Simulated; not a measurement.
The elements of this relaxed trial crystal are hidden behind letters.

```
lattice vectors (Å)
  -2.7972    2.7972    2.7972
   2.7972   -2.7972    2.7972
   2.7972    2.7972   -2.7972
fractional positions
X 0.0000 0.0000 0.5000
X 0.5000 0.0000 0.0000
X 0.5000 0.5000 0.5000
X 0.0000 0.5000 0.0000
Z 0.0000 0.0000 0.0000
```

These are results of DFT PBE, scalar-relativistic, plane waves, PAW, not measurements. The final run on the 5-atom cell used 420 eV, a Γ-centred 8×8×8 mesh, 0.10 eV smearing and no spin polarisation.

```
Space group                              : Im-3m (No. 229)
Conventional cell                        : a = 5.594 Å
Volume per atom                          : 17.51 Å³
Density                                  : 3.16 g/cm³
Energy over the elements                 : −0.09 eV/atom
Gap on the 8×8×8 mesh of the 5-atom cell : 0 eV (a metal)
```

Energies are uncorrected and count from the elements' standard states at the same level.

Question: X is a p-block element of period 3 and Z is a d-block element of period 4. Which elements are they?

Answer: X = Al, Z = Ni, so the formula is Al4Ni. Density times volume gives a mean mass of 3.16 × 17.51/1.6605 = 33.3 u per atom, and this set has 33.3 u. Around Al lie 2 Ni at 2.42 Å and 6 Al at 2.80 Å; around Ni lie 8 Al at 2.42 Å. Other sets within the hints have nearly the same mass, so mass alone doesn't settle it; this one was computed.

Trial moments died out on the coarse mesh, so the last step has no spin; another magnetic start might hold. Symmetry constrained the relaxation, so the result can be a saddle point. Another cell of the same search, in P4/nmm, lies 147 meV/atom lower, so this cell isn't the stable form at this level.

Timing: 3 of the runs behind this (PBE cell relaxation; inputs of 5 to 10 atoms) took 8.9 s to 3 min of wall time each, on one thread of Intel Xeon Platinum 8375C (Ice Lake). Launch command: `dft run input.yaml --threads 1 --pin off --max-ram 2560MiB --backend cpu --events-out ev --progress --plain --runs-dir out`. The hosts were shared, and the program was a development build.
